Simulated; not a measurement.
## Two states of GdSi2Ag2

```yaml
crystal:
  lattice:
    - [-0.05617, 4.42248, -0.00243]
    - [4.18183, -0.05617, -0.03307]
    - [2.10549, 2.18628, -5.39281]
  atoms:
    - { symbol: Si, position: [0.36141, 0.37589, 0.24508] }
    - { symbol: Si, position: [0.58021, 0.64571, 0.74806] }
    - { symbol: Ag, position: [0.76752, 0.25700, 0.49396] }
    - { symbol: Ag, position: [0.23099, 0.74421, 0.50114] }
    - { symbol: Gd, position: [0.98162, 0.00003, 0.03101] }
```

Single point with PBE. Cutoff 420 eV, PAW datasets, 5×5×4 Γ-centred k mesh, fermi-dirac filling (width 0.1 eV).

State A: no moments (no spin polarisation). State B: Gd5 down (collinear spin).

Q: Which state is lower, and how do they differ?

A: State B is lower by 1490.9 meV an atom at zero smearing; in free energy at this smearing B lies -1408.9 meV an atom from A.

```
state  free energy (meV/atom)  largest moment in a small sphere (μB)  net moment (μB/cell)  gap on mesh (eV)  pressure (GPa)  largest force (eV/Å)
    A                  1408.9                                   0.00                  0.00             metal            -0.4                  2.23
    B                     0.0                                   6.92                  6.95             metal            -1.1                  2.24
```

Origin: a strained cell with displaced atoms, so it need not be a known compound. Caveats: the k mesh is coarse if the cell is a metal; atoms or cell far from equilibrium; f shells without a U or exact exchange are poorly placed; open f shell without moments.

Time and hardware: of two timed runs behind this (inputs of 5 atoms), the shorter took 45 s of wall time and the longer 64 s, on one thread (processor not recorded). The program was a development build.
